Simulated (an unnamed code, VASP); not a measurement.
# GaHN (armchair GaN ribbon N=4 H edges): VASP beside the unnamed code, part 2 of 2

Aim: how closely do two programs agree when they are given the same cell, functional and k mesh? The cell is taken from a series of runs on this material, whose earlier steps may have relaxed, scaled, displaced or heated it; both programs get it as it stands. Other levels of theory on this material are compared in a session of their own.

VASP 6.6.1 and the unnamed code.

So far: The structure; VASP: single point, r2SCAN; the unnamed code: single point, r2SCAN; Comparison; the unnamed code: single point, PBE, spin-orbit coupling.

## 6. VASP: single point, PBE, spin-orbit coupling

Level of this step: PBE, spin-orbit coupling; plane waves and PAW (Ga_d, N, H) (VASP).

The same cell, functional, mesh and smearing now go to VASP, with its own data sets.

File INCAR:

```
SYSTEM = GaHN
PREC = Accurate
ENCUT = 520
EDIFF = 1E-06
NELM = 200
ISMEAR = -1
SIGMA = 0.05
LREAL = .FALSE.
ALGO = Normal
GGA = PE
LNONCOLLINEAR = .TRUE.
MAGMOM = 0 0 0 0 0 0 0 0 0 0 0 0 0 0 0 0 0 0 0 0 0 0 0 0 0 0 0 0 0 0 0 0 0 0 0 0
NBANDS = 100
GGA_COMPAT = .FALSE.
LASPH = .TRUE.
LSORBIT = .TRUE.
LORBIT = 11
LWAVE = .FALSE.
LCHARG = .FALSE.
ISIF = 2
EFERMI = MIDGAP
KPAR = 2
```

File POSCAR:

```
GaHN
1.0
   14.4560000000      0.0000000000      0.0000000000
    0.0000000000      7.0000000000      0.0000000000
    0.0000000000      0.0000000000      5.5810176023
Ga N H
4 4 4
Direct
    0.3312506200      0.5000000000      0.9986157100
    0.5540789075      0.5000000000      0.0066806960
    0.4459542095      0.5000000000      0.5066806960
    0.6687824970      0.5000000000      0.4986157100
    0.3390337130      0.5000000000      0.3266417370
    0.5567132215      0.5000000000      0.3385689600
    0.4433198955      0.5000000000      0.8385689600
    0.6609994040      0.5000000000      0.8266417370
    0.7630096360      0.5000000000      0.3639758050
    0.2783940180      0.5000000000      0.4195711450
    0.2370234810      0.5000000000      0.8639758050
    0.7216390990      0.5000000000      0.9195711450
```

File KPOINTS:

```
Automatic mesh
0
Gamma
1 1 9
0 0 0
```

The projector-augmented-wave data sets are Ga_d, N and H (PBE family, release 64).

Run with:

```bash
mpirun -np 2 vasp_ncl
```

Numbers of over 12 decimals in the logs are rounded to 6 here.

The program printed:

```text
[banner, memory and clock lines left out]
running    2 mpi-ranks, on    1 nodes
[...]
LDA part: xc-table for (Slater+PW92), standard interpolation
 POSCAR, INCAR and KPOINTS ok, starting setup
[...]
entering main loop
       N       E                     dE             d eps       ncg     rms          rms(c)
DAV:   1     0.650966731582E+03    0.65097E+03   -0.32229E+04  1928   0.144E+03
DAV:   2     0.778861176907E+02   -0.57308E+03   -0.54245E+03  2336   0.349E+02
DAV:   3    -0.568365941899E+02   -0.13472E+03   -0.13312E+03  2272   0.169E+02
DAV:   4    -0.719160564598E+02   -0.15079E+02   -0.14957E+02  2536   0.582E+01
[...]
DAV:  25    -0.592431879237E+02   -0.28318E-05   -0.36324E-07  1436   0.694E-03    0.347E-04
DAV:  26    -0.592431891734E+02   -0.12497E-05   -0.25613E-07  1416   0.321E-03    0.153E-04
DAV:  27    -0.592431894826E+02   -0.30916E-06   -0.94732E-08  1500   0.212E-03
   1 F= -.59243189E+02 E0= -.59243189E+02  d E =-.155179E-13  mag=     0.0000     0.0000     0.0000
```

Hardware: 2 MPI ranks of Intel Xeon 6975P-C (Granite Rapids), shared host.

OUTCAR, selected parts (step 6):

```text
  Total       -0.3101629      0.4471971     -0.3515663      0.0000000      0.0000000      0.0000000
  in kB       -0.8799152      1.2686738     -0.9973744      0.0000000      0.0000000      0.0000000
  external PRESSURE =      -0.2028720 kB  Pullay stress =       0.0000000 kB

 POSITION                                       TOTAL-FORCE (eV/Angst)
 -----------------------------------------------------------------------------------
      4.78856      3.50000      5.57329         0.003590      0.000000      0.009588
      8.00976      3.50000      0.03729         0.006963      0.000000     -0.009243
      6.44671      3.50000      2.82779        -0.006963      0.000000     -0.009243
      9.66792      3.50000      2.78278        -0.003590      0.000000      0.009588
      4.90107      3.50000      1.82299         0.016245      0.000000     -0.010700
      8.04785      3.50000      1.88956         0.002897      0.000000     -0.001914
      6.40863      3.50000      4.68007        -0.002897      0.000000     -0.001914
      9.55541      3.50000      4.61350        -0.016245      0.000000     -0.010700
     11.03007      3.50000      2.03136        -0.019627      0.000000      0.011613
      4.02446      3.50000      2.34163        -0.003954      0.000000      0.000657
      3.42641      3.50000      4.82186         0.019627      0.000000      0.011613
     10.43201      3.50000      5.13214         0.003954      0.000000      0.000657
 -----------------------------------------------------------------------------------
    total drift:                                0.000007     -0.000000      0.000776

  FREE ENERGIE OF THE ION-ELECTRON SYSTEM (eV)
  ---------------------------------------------------
[...]
------------------------------------------
    1        0.000   0.000   0.000   0.000
    2        0.000   0.000   0.000   0.000
    3        0.000   0.000   0.000   0.000
    4        0.000   0.000   0.000   0.000
    5        0.000   0.000   0.000   0.000
    6        0.000   0.000   0.000   0.000
    7        0.000   0.000   0.000   0.000
    8        0.000   0.000   0.000   0.000
    9        0.000   0.000   0.000   0.000
   10        0.000   0.000   0.000   0.000
   11        0.000   0.000   0.000   0.000
   12        0.000   0.000   0.000   0.000
--------------------------------------------------
tot          0.000   0.000   0.000   0.000

 magnetization (y)
# of ion       s       p       d       tot
------------------------------------------
    1       -0.000  -0.000   0.000  -0.000
    2        0.000  -0.000  -0.000   0.000
    3       -0.000   0.000   0.000  -0.000
    4        0.000   0.000  -0.000   0.000
    5        0.000   0.000   0.000   0.000
    6       -0.000   0.000   0.000  -0.000
    7        0.000  -0.000   0.000   0.000
    8       -0.000  -0.000   0.000  -0.000
    9        0.000   0.000   0.000   0.000
   10       -0.000   0.000   0.000  -0.000
   11       -0.000  -0.000   0.000  -0.000
   12        0.000  -0.000   0.000   0.000
--------------------------------------------------
tot          0.000  -0.000   0.000  -0.000

 magnetization (z)
# of ion       s       p       d       tot
------------------------------------------
    1        0.000   0.000   0.000   0.000
    2        0.000   0.000   0.000   0.000
    3        0.000   0.000   0.000   0.000
    4        0.000   0.000   0.000   0.000
    5        0.000   0.000   0.000   0.000
    6        0.000   0.000   0.000   0.000
    7        0.000   0.000   0.000   0.000
    8        0.000   0.000   0.000   0.000
    9        0.000   0.000   0.000   0.000
   10        0.000   0.000   0.000   0.000
   11        0.000   0.000   0.000   0.000
   12        0.000   0.000   0.000   0.000
--------------------------------------------------
tot          0.000   0.000   0.000   0.000

[... 3 further parts left out ...]
[key lines of the parts left out:]
E-fermi :  -2.0337
```

## 7. Comparison

What differs besides the data sets and the points named for the pairs above, as far as they apply: spin-orbit coupling enters by fully relativistic files in the unnamed code and inside the spheres in VASP; the cutoff is 420 eV in the unnamed code and 520 eV in VASP. Total energies have different zeros and are not compared.

Both answers:

| quantity | unnamed code | VASP | difference |
| --- | --- | --- | --- |
| gap on the k mesh (eV) | 3.229 | 3.232 | -0.003 |

A gap on the mesh is an upper bound, since the band edges may lie between its points.

## 8. Summary of results

| Item | Value |
| --- | --- |
| difference in gap on the k mesh (single point, r2SCAN) | -0.0096 eV |
| difference in gap on the k mesh (single point, PBE, spin-orbit coupling) | -0.0027 eV |

What this shows: The difference in gap on the k mesh is -0.0096 eV (single point, r2SCAN), within the 0.08 eV picked in this series as the mark of a large difference. 5 further pairs of this series are not shown here. How closely two codes agree says nothing of how well the functional describes the real material.

[Lines on the potential files, build, host, timing and source positions are cut from VASP's logs without a mark.]

[Logs are printed without paths, hosts, clocks, repeated set-up lines and the standing remarks that a program may print on its own settings, such as how far it seeks lower states.]

[Hosts, paths, dates, database ids (printed as entryN), source tags and the programs' standing remarks are cut or masked in the printed files.]

[VASP runs that did not converge can be left out without a line of their own.]
